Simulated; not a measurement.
Equation of state of niobium, bcc

Theory: DFT, RPBE, plane waves (420 eV) with PAW, scalar-relativistic. The PAW files were generated under PBE, with cores re-solved for the functional.

The cell is scaled uniformly from the relaxed one, with fractional coordinates and shape fixed. Energies are extrapolated to zero smearing, pressures are those at the given smearing. Magnetic state: spin not included.

```tsv
V (Å³/atom)	E − E₀ (meV/atom)	P (GPa)
16.229	165.4	26.54
16.967	69.0	16.12
17.705	16.2	7.45
18.443	-0.1	0.26
19.180	13.9	-5.68
19.918	52.8	-10.59
20.656	112.3	-14.63
```

Fit a third-order Birch-Murnaghan equation.

V₀ = 18.45 Å³/atom, B₀ = 163 GPa, B₀′ = 3.7.

Timing: 7 timed runs behind this (RPBE equation of state) took 1.6 to 2 s of wall time each (median 1.6 s), on 4 threads (processor not recorded). The program was a development build.
